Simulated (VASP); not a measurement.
SnGe under changes of volume

One of the cells (24.905 Å³/atom); the others are scaled copies at fixed shape and fractional positions:

```xyz
2
Lattice="0.0000 2.9203 2.9203 2.9203 0.0000 2.9203 2.9203 2.9203 0.0000" Properties=species:S:1:pos:R:3 pbc="T T T"
Sn    2.9203    2.9203    2.9203
Ge    0.0000    0.0000    0.0000
```

The cell was built by a generator and needn't be a form met in nature.

| Item | Value |
| --- | --- |
| Program | VASP 6.6.1 |
| Functional | PBE |
| Potentials or basis | VASP PAW PBE potentials, release 64 (Sn_d, Ge_d) |
| Cutoff | 520 eV |
| k mesh | 8 × 8 × 8 |
| Occupations | fermi-dirac, width 0.05 eV |
| Spin | no spin polarisation |

```csv
volume (Å³/atom),energy over the lowest point (meV/atom),pressure (GPa)
22.952,15.75,4.0
23.440,5.67,2.5
23.928,0.00,1.1
24.905,0.06,-1.1
25.393,4.97,-2.1
25.882,?,?
```

Q: What does the run at 25.882 Å³/atom give?

A: Energy over the lowest point 12.65 meV/atom; pressure -2.9 GPa.

Worked out: A Birch-Murnaghan fit of order 3 (a polynomial in V^(-2/3)) to the other rows has its minimum at 24.40 Å³/atom with B0 = V·E''(V) = 58 GPa and B' = 4.7. It gives 12.69 meV/atom at 25.882 Å³/atom, against the run's 12.65, and -dE/dV = -3.0 GPa, against -2.9.

Energies are extrapolated to zero smearing.

Run times: 5 timed runs behind this (PBE equation of state; inputs of 2 atoms) took 15 to 17 s of wall time each (median 16 s), on one MPI rank of AMD EPYC 9R45 (Zen 5). Launch command: `mpirun -np 1 vasp_std > vasp.out`. The hosts were shared with other jobs, which can slow a run.
